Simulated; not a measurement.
# An added O started as a split pair with a Zn atom in spinel ZnAl2O4, 57 atoms, charge 0

Method: DFT, PBEsol, PAW, plane waves.

Command:

```sh
dft run in.yaml --threads 8 --pin off --max-ram 13300MiB --runs-dir r --events-out ev --progress --plain
```

The input less its lattice and atoms:

```yaml
crystal:
  symmetry: { detect: false }
kpoints:
  mp_grid: { grid: [1, 1, 1], shift: [0.25, 0.25, 0.25] }
hamiltonian:
  xc: pbesol
scf:
  occupations: { method: fermi_dirac, width: 0.01 }
relax:
  f_tol: 0.03
  max_steps: 80
  escape_saddle: false
  adjacent_minimum: "off"
output:
  forces: true
  eigenvalues: true
  populations: true
```

Start:

```xyz
57
Lattice="8.0908 0.0000 0.0000 0.0000 8.0908 0.0000 0.0000 0.0000 8.0908" Properties=species:S:1:pos:R:3 pbc="T T T"
Zn    6.3381    2.2828    3.0527
Zn    3.0280    7.0402    3.0442
Zn    3.0163    3.0176    7.0542
Zn    0.9946    1.0073    0.9702
Zn    7.0940    7.0521    7.0546
Zn    5.0234    5.0608    1.0158
Zn    5.0841    1.0089    5.0704
Zn    1.0028    5.0834    5.0811
Al    4.0232    8.0888    0.0237
Al    6.0822    2.0140    8.0829
Al    6.0742    0.0557    2.0495
Al    8.0736    4.0524    0.0156
Al    2.0027    6.0528    0.0220
Al    8.0746    0.0345    4.0241
Al    4.0526    4.0675    4.0327
Al    2.0076    2.0135    4.0444
Al    2.0018    4.0452    2.0692
Al    4.0386    2.0148    1.9999
Al    6.0711    6.0544    4.0962
Al    2.0539    0.0225    6.0866
Al    6.0728    4.0316    6.0687
Al    0.0296    6.0712    2.0259
Al    8.0777    2.0042    6.0487
Al    4.0106    6.0958    6.0786
O     4.1438    0.0944    1.8985
O     5.9963    1.8683    1.9159
O     4.1603    1.8955    0.1176
O     5.9845    0.0993    0.1080
O     0.1327    4.1765    1.9247
O     1.9363    5.9635    1.9369
O     0.1123    5.9760    0.1117
O     1.9465    4.1538    0.0834
O     0.1219    0.1182    5.9443
O     1.9102    1.9324    5.9648
O     0.0929    1.9384    4.1578
O     1.9350    0.1376    4.1996
O     2.1596    2.1884    2.1173
O     3.9117    3.9087    2.1415
O     3.9344    2.1496    3.9254
O     2.1484    3.9457    3.9385
O     4.1430    4.1445    5.9318
O     5.9685    5.9451    5.9329
O     4.1744    5.9431    4.1829
O     5.9697    4.1760    4.1306
O     6.1628    6.1807    2.1480
O     7.9515    7.9739    2.1484
O     7.9939    6.1880    3.9307
O     6.1966    7.9775    3.9252
O     6.1979    2.1380    6.1916
O     8.0086    3.9286    6.1835
O     7.9974    2.1074    7.9687
O     6.1863    3.9108    7.9878
O     2.1762    6.1799    6.1954
O     3.8900    7.9595    6.1650
O     3.9369    6.2065    7.9678
O     2.0987    7.9933    7.9745
O     7.8276    3.7739    3.0497
```

Steps:

```tsv
step	energy less the first (eV)	largest force component (eV/Å)
start	0.000	49.058
1	-9.707	13.935
2	-12.226	4.492
3	-12.810	1.577
4	-13.023	0.580
5	-13.235	1.022
6	-13.491	1.688
7	-13.886	1.746
8	-14.067	0.813
9	-14.101	0.598
10	-14.141	0.084
11	-14.144	0.045
12	-14.145	0.006
```

A structure on the way, about -13.49 eV from the start:

```
Zn Al O
1.0
     8.09081    0.00000    0.00000
     0.00000    8.09081    0.00000
     0.00000    0.00000    8.09081
Zn Al O
8 16 33
Direct
  0.83485 0.33186 0.41941
  0.37394 0.87319 0.37674
  0.37358 0.37472 0.87608
  0.12628 0.12796 0.12608
  0.86834 0.87524 0.87420
  0.62442 0.62330 0.12557
  0.62105 0.12114 0.62829
  0.12318 0.62195 0.61745
  0.49765 0.99892 0.00010
  0.74740 0.25115 0.00022
  0.74297 0.99938 0.24952
  0.99840 0.50314 0.98419
  0.25036 0.74805 0.00011
  0.00058 0.99498 0.50561
  0.50095 0.49906 0.50287
  0.24944 0.24942 0.50227
  0.24684 0.49808 0.25730
  0.49658 0.24800 0.24884
  0.74824 0.75064 0.49849
  0.24900 0.99606 0.75168
  0.74617 0.49976 0.75132
  0.99655 0.76863 0.24367
  0.00091 0.24326 0.75678
  0.49847 0.74744 0.75043
  0.50970 0.01156 0.23567
  0.72860 0.23315 0.23318
  0.51184 0.23504 0.01250
  0.73347 0.01423 0.01384
  0.98477 0.55029 0.20271
  0.23250 0.73439 0.23888
  0.01450 0.74114 0.00737
  0.23338 0.51152 0.01706
  0.01445 0.00740 0.74199
  0.23645 0.23234 0.73958
  0.01357 0.22292 0.52892
  0.23584 0.01126 0.51565
  0.26954 0.25988 0.26534
  0.48509 0.48581 0.26465
  0.48894 0.26048 0.48632
  0.27729 0.48462 0.49839
  0.51371 0.51301 0.73989
  0.73466 0.73533 0.73539
  0.51405 0.73671 0.51486
  0.73078 0.51505 0.51758
  0.75911 0.77018 0.26299
  0.98308 0.99420 0.26487
  0.98360 0.76426 0.48265
  0.76257 0.98715 0.48721
  0.76314 0.26165 0.76420
  0.98455 0.48335 0.75767
  0.98428 0.26624 0.98826
  0.76075 0.48650 0.98130
  0.26301 0.76076 0.76372
  0.48454 0.98313 0.76552
  0.48501 0.76201 0.98697
  0.26273 0.98457 0.98812
  0.03443 0.43684 0.34008
```

End:

```xyz
57
Lattice="8.0908 0.0000 0.0000 0.0000 8.0908 0.0000 0.0000 0.0000 8.0908" Properties=species:S:1:pos:R:3 pbc="T T T"
Zn    6.9004    2.7816    3.2884
Zn    3.0081    7.0417    3.0300
Zn    3.0085    3.0392    7.1179
Zn    1.0157    1.0746    1.0304
Zn    7.0187    7.0977    7.0614
Zn    5.0824    5.0520    1.0197
Zn    5.0447    0.9642    5.1098
Zn    1.0162    5.0428    4.9990
Al    4.0247    8.0769    0.0268
Al    6.0436    2.0356    8.0806
Al    6.0381    0.0216    2.0340
Al    8.0359    4.0961    7.9784
Al    1.9973    6.0549    0.0162
Al    0.0105    8.0571    4.0858
Al    4.0550    4.0252    4.0835
Al    2.0633    1.9779    4.0935
Al    2.1114    3.9948    2.0766
Al    4.0556    1.9883    2.0465
Al    6.0430    6.0814    4.0350
Al    2.0129    8.0544    6.1081
Al    6.0378    4.0376    6.0496
Al    8.0365    6.1842    1.9752
Al    0.0109    1.9863    6.1052
Al    4.0243    6.0447    6.0852
O     4.1394    0.0909    1.9285
O     5.9314    1.8989    1.9100
O     4.1435    1.9056    0.1272
O     5.9327    0.1280    0.1168
O     7.6113    4.4105    1.6626
O     1.8297    5.8893    1.9406
O     0.1093    6.0250    0.0472
O     1.8307    4.1299    0.1812
O     0.1200    0.0762    5.9962
O     1.9238    1.8754    6.0039
O     0.1472    1.8222    4.2503
O     1.9252    0.0671    4.1951
O     2.2212    2.0591    2.1864
O     3.9672    3.9177    2.1529
O     3.9811    2.1061    3.9653
O     2.2212    3.8849    4.0135
O     4.1394    4.1449    5.9812
O     5.9307    5.9533    5.9425
O     4.1430    5.9445    4.1662
O     5.9324    4.1609    4.1714
O     6.1071    6.2733    2.1338
O     7.9685    8.0303    2.1468
O     7.9535    6.1716    3.9034
O     6.1858    7.9911    3.9571
O     6.1875    2.1159    6.1710
O     7.9686    3.9241    6.1314
O     7.9540    2.1670    7.9903
O     6.1064    3.9362    7.8882
O     2.1236    6.1450    6.1967
O     3.9180    7.9474    6.2142
O     3.9024    6.1549    8.0067
O     2.1224    7.9660    8.0183
O     0.3700    3.6028    2.4689
```

Self-consistency was reached.

Time: 64 s of wall time on a shared host.

**Question.** How much energy did the relaxation gain, and which atom moved most?

**Answer.** 14.14 eV in 12 steps, from a start with small random displacements (neighbours that lie too close to an added atom are first pushed off); atom 57 (O) moved 0.88 Å, the median atom 0.07 Å (drift of the whole cell removed).

The one k point has no symmetry partners, which can distort the end along one axis.

Hardware used: 8 threads of Intel Xeon 6975P-C. The machine was shared, and the program was a development build.
